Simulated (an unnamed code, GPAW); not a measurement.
# Zn3CdS4 with GLLB-SC from a Python script

These are simulated results from GPAW 26.7.0, not measurements. The cell was built from a prototype and was relaxed with r2SCAN in plane waves (unnamed code). It may be hypothetical. All runs are without spin polarisation.

Space group P-43m (No. 215), cubic; a = 5.511 Å in the conventional setting, 20.92 Å³ an atom. Around Zn lie 4 S at 2.35 Å; around S lie 3 Zn at 2.35 Å and 1 Cd at 2.51 Å; around Cd lie 4 S at 2.51 Å.

GLLB-SC is a model potential. Its fundamental gap is the Kohn-Sham gap plus a derivative discontinuity, which the script evaluates at the band edges among the listed k points. Its total energy isn't variational and serves nothing here.

The script, run.py:

```python
import json
from ase import Atoms
from gpaw import GPAW, PW, FermiDirac

atoms = Atoms(['Zn', 'S', 'Zn', 'S', 'Zn', 'S', 'Cd', 'S'],
              cell=[[5.5109552, 0.0, 0.0], [0.0, 5.5109552, 0.0], [0.0, 0.0, 5.5109552]],
              scaled_positions=[[0.5, 0.0, 0.0], [0.762558397, 0.237441603, 0.237441603], [0.0, 0.5, 0.0], [0.237441603, 0.762558397, 0.237441603], [0.0, 0.0, 0.5], [0.237441603, 0.237441603, 0.762558397], [0.5, 0.5, 0.5], [0.762558397, 0.762558397, 0.762558397]],
              pbc=True)
calc = GPAW(mode=PW(400), xc='GLLBSC', kpts={'size': (4, 4, 4), 'gamma': True},
            occupations=FermiDirac(0.02), maxiter=100, legacy_gpaw=True, txt='gpaw.txt')
atoms.calc = calc
res = {'energy': atoms.get_potential_energy(force_consistent=True)}
res['electrons'] = calc.get_number_of_electrons()
res['k'] = calc.get_ibz_k_points().tolist()
res['levels'] = [calc.get_eigenvalues(kpt=i).tolist() for i in range(len(res['k']))]
points = [[0.0, 0.0, 0.0], [0.0, 0.5, 0.0], [0.5, 0.5, 0.0], [0.5, 0.5, 0.5]]
bands = calc.fixed_density(kpts=points, symmetry='off', nbands=round(res['electrons']) // 2 + 6, convergence={'bands': -2}, txt='bands.txt')
res['points'] = [bands.get_eigenvalues(kpt=i).tolist() for i in range(len(points))]
homo, lumo = bands.get_homo_lumo()
potential = calc.hamiltonian.xc.response.calculate_discontinuity_potential(homo, lumo)
res['discontinuity'] = bands.hamiltonian.xc.response.calculate_discontinuity(potential)
json.dump(res, open('results.json', 'w'))
print('free energy (eV):', round(res['energy'], 5))
```

Command: `python run.py`.

The log gpaw.txt, trimmed of paths, versions and times, then the last line on the terminal. An iter line gives the energy in eV and the logarithms of the changes of orbitals (plane waves alone) and density (c: converged):

```
___ ___ ___ _ _ _
 |   |   |_  | | | |

 | | | | | . | | | |

 |__ |  _|___|_____|  26.7.0
 |___|_|

Input parameters:
  kpts: {gamma: True,
         size: (4, 4, 4)}
  maxiter: 100
  mode: {ecut: 400.0,
         name: pw}
  occupations: {fixmagmom: False,
                name: fermi-dirac,
                width: 0.02}
  xc: GLLBSC

System changes: positions, numbers, cell, pbc, initial_charges, initial_magmoms

Initialize ...

species:
  Zn:
    name:    Zinc
    Z:       30.0
    valence: 12
    core:    18
    charge:  0.0  # [|e|]
    compensation charges:
      type: gauss
      rc: 0.37  # [Å]
      lmax: 2
    cutoffs:
      filter: 2.14  # [Å]
      core: 2.23  # [Å]
    projectors
    | kind |    occ | energy [eV] | rcut [Å] |

    |------|--------|-------------|----------|

    |   4s |  2.000 |      -8.797 |    1.286 |

    |   4p |  0.000 |      -3.452 |    1.270 |

    |   3d | 10.000 |     -13.837 |    1.180 |

    |    s |        |      18.415 |    1.286 |

    |    p |        |      23.759 |    1.270 |

    |    d |        |      13.374 |    1.180 |

    Using partial waves for Zn as LCAO basis

  S:
    name:    Sulfur
    Z:       16.0
    valence: 6
    core:    10
    charge:  0.0  # [|e|]
    compensation charges:
      type: gauss
      rc: 0.24  # [Å]
      lmax: 2
    cutoffs:
      filter: 1.77  # [Å]
      core: 1.66  # [Å]
    projectors
    | kind |    occ | energy [eV] | rcut [Å] |

    |------|--------|-------------|----------|

    |   3s |  2.000 |     -20.260 |    0.974 |

    |   3p |  4.000 |     -10.120 |    0.979 |

    |    s |        |       6.952 |    0.974 |

    |    p |        |      17.091 |    0.979 |

    |    d |        |       0.000 |    0.900 |

    Using partial waves for S as LCAO basis

  Cd:
    name:    Cadmium
    Z:       48.0
    valence: 12
    core:    36
    charge:  0.0  # [|e|]
    compensation charges:
      type: gauss
      rc: 0.38  # [Å]
      lmax: 2
    cutoffs:
      filter: 2.12  # [Å]
      core: 2.62  # [Å]
    projectors
    | kind |    occ | energy [eV] | rcut [Å] |

    |------|--------|-------------|----------|

    |   5s |  2.000 |      -8.047 |    1.191 |

    |   5p |  0.000 |      -3.235 |    1.228 |

    |   4d | 10.000 |     -14.478 |    1.164 |

    |    s |        |      19.165 |    1.191 |

    |    p |        |      23.976 |    1.228 |

    |    d |        |      12.733 |    1.164 |

    Using partial waves for Cd as LCAO basis

Reference energy: -341927.506450  # eV

Spin-paired calculation

Convergence criteria:
 Maximum [total energy] change in last 3 cyles: 0.0005 eV / valence electron
 Maximum integral of absolute [dens]ity change: 0.0001 electrons / valence electron
 Maximum integral of absolute [eigenst]ate change: 4e-08 eV^2 / valence electron
 Maximum number of scf [iter]ations: 100
 (Square brackets indicate name in SCF output, whereas a 'c' in
 the SCF output indicates the quantity has converged.)

Symmetries present (total): 24

  ( 1  0  0)  ( 1  0  0)  ( 1  0  0)  ( 1  0  0)  ( 0  1  0)  ( 0  1  0)
  ( 0  1  0)  ( 0  0  1)  ( 0  0 -1)  ( 0 -1  0)  ( 1  0  0)  ( 0  0  1)
  ( 0  0  1)  ( 0  1  0)  ( 0 -1  0)  ( 0  0 -1)  ( 0  0  1)  ( 1  0  0)
[... 11 lines left out ...]
  ( 1  0  0)  ( 0  0  1)  ( 0  0 -1)  ( 0 -1  0)  ( 0  1  0)  ( 0  0  1)

64 k-points: 4 x 4 x 4 Monkhorst-Pack grid + [1/8,1/8,1/8]
10 k-points in the irreducible part of the Brillouin zone
       k-points in crystal coordinates                weights
   0:     0.00000000    0.00000000    0.00000000          1/64
   1:     0.25000000    0.00000000    0.00000000          6/64
   2:     0.25000000    0.25000000    0.00000000         12/64
   3:     0.25000000    0.25000000    0.25000000          8/64
   4:     0.50000000    0.00000000    0.00000000          3/64
   5:     0.50000000    0.25000000    0.00000000         12/64
   6:     0.50000000    0.25000000    0.25000000         12/64
   7:     0.50000000    0.50000000    0.00000000          3/64
   8:     0.50000000    0.50000000    0.25000000          6/64
   9:     0.50000000    0.50000000    0.50000000          1/64

Wave functions: Plane wave expansion
  Cutoff energy: 400.000 eV
  Number of coefficients (min, max): 2969, 3112
  Pulay-stress correction: 0.000000 eV/Ang^3 (de/decut=0.000000)
  Using FFTW library
  ScaLapack parameters: grid=1x1, blocksize=None
  Wavefunction extrapolation:
    Improved wavefunction reuse through dual PAW basis

Occupation numbers: Fermi-Dirac:
  width: 0.0200  # eV

Eigensolver
   Davidson(niter=2)

Densities:
  Coarse grid: 27*27*27 grid
  Fine grid: 54*54*54 grid
  Total Charge: 0.000000

Density mixing:
  Method: separate
  Backend: msr1
  Linear mixing parameter: 0.05
  old densities: 10
  Width of damping distribution: 1.1
  Damping of long wavelength oscillations: 20

Hamiltonian:
  XC and Coulomb potentials evaluated on a 54*54*54 grid
  Using the GLLBSC Exchange-Correlation functional
  External potential:
    NoExternalPotential

XC parameters: GLLBSC functional being used consists of
  -----------------------------------------------------------------------
  | Weight | Module     | Description                                   |

  -----------------------------------------------------------------------
  |  1.000 | SCREENING  | GGA_X_PBE_SOL with 2 nearest neighbor stencil |

  |  1.000 | RESPONSE   | eps=0.0500 eV                                 |

  |  1.000 | XC         | GGA_C_PBE_SOL with 2 nearest neighbor stencil |

  -----------------------------------------------------------------------

Total number of cores used: 1

Number of atoms: 8
Number of atomic orbitals: 52
Number of bands in calculation: 48
Number of valence electrons: 72
Bands to converge: occupied

... initialized

Initializing position-dependent things.

Density initialized from atomic densities
Creating initial wave functions:
  48 bands from LCAO basis set

    .-------------.
   /|             |

  / |         S   |

 *  |             |

 |  |S            |

 |  |     Cd      |

 Zn |  S          |

 |  .-------------.
 | Zn       S    /
 |/             /
 *------Zn-----*
Positions:
   0 Zn     2.755478    0.000000    0.000000    ( 0.0000,  0.0000,  0.0000)
   1 S      4.202425    1.308530    1.308530    ( 0.0000,  0.0000,  0.0000)
   2 Zn     0.000000    2.755478    0.000000    ( 0.0000,  0.0000,  0.0000)
   3 S      1.308530    4.202425    1.308530    ( 0.0000,  0.0000,  0.0000)
   4 Zn     0.000000    0.000000    2.755478    ( 0.0000,  0.0000,  0.0000)
   5 S      1.308530    1.308530    4.202425    ( 0.0000,  0.0000,  0.0000)
   6 Cd     2.755478    2.755478    2.755478    ( 0.0000,  0.0000,  0.0000)
   7 S      4.202425    4.202425    4.202425    ( 0.0000,  0.0000,  0.0000)

Unit cell:
           periodic     x           y           z      points  spacing
  1. axis:    yes    5.510955    0.000000    0.000000    27     0.2041
  2. axis:    yes    0.000000    5.510955    0.000000    27     0.2041
  3. axis:    yes    0.000000    0.000000    5.510955    27     0.2041

  Lengths:   5.510955   5.510955   5.510955
  Angles:   90.000000  90.000000  90.000000

Effective grid spacing dv^(1/3) = 0.2041

iter:   1   -31.527790
iter:   2   -31.861580   -0.92  -1.19
iter:   3   -28.911776   -1.75  -1.13
iter:   4   -28.115444   -1.74  -1.54
iter:   5   -28.016211   -2.38  -1.37
iter:   6   -27.816474   -2.78  -1.75
iter:   7   -28.177755   -2.47  -1.66
iter:   8   -28.464917   -2.77  -2.01
iter:   9   -28.344119   -3.59  -2.25
iter:  10   -28.406238   -4.34  -2.48
iter:  11   -28.464129   -4.50  -3.03
iter:  12   -28.453229   -5.44  -3.16
iter:  13   -28.451552c  -6.45  -3.86
iter:  14   -28.451203c  -7.62c -4.70c

Converged after 14 iterations.

Energy contributions relative to reference atoms: (reference = -341927.506450)

Kinetic:       +175.011467
Potential:     -158.209154
External:        +0.000000
XC:             -46.393384
Entropy (-ST):   -0.000000
Local:           +1.139867
SIC:             +0.000000
--------------------------
Free energy:    -28.451203
Extrapolated:   -28.451203

GLLBSC response reference energy: 2.19676 eV (from HOMO)

Showing only first 2 kpts
 Kpt  Band  Eigenvalues  Occupancy
  0    34      2.19689    2.00000
  0    35      2.19689    2.00000
  0    36      4.42892    0.00000
  0    37      6.13999    0.00000

  1    34      1.86059    2.00000
  1    35      1.86059    2.00000
  1    36      5.50892    0.00000
  1    37      6.36154    0.00000

Fermi level: 3.32787

Gap: 2.232 eV
Transition (v -> c):
  (s=0, k=0, n=35, [0.00, 0.00, 0.00]) -> (s=0, k=0, n=36, [0.00, 0.00, 0.00])
No difference between direct/indirect transitions

free energy (eV): -28.4512
```

The gap in the log is over the mesh alone; results.json adds the listed points. GLLB-SC gives a gap of 3.17 eV (2.232 eV Kohn-Sham over the listed points plus 0.934 eV discontinuity). On the same cell, plane-wave PBE (unnamed code, 6×6×6 k points and the special points) gives a gap of 1.78 eV and r2SCAN a gap of 2.30 eV; on shared hosts these took about 21 and 46 core-seconds on the 8-atom cell. Semilocal gaps usually lie below measured ones.

The runs are scalar-relativistic, without spin-orbit coupling.
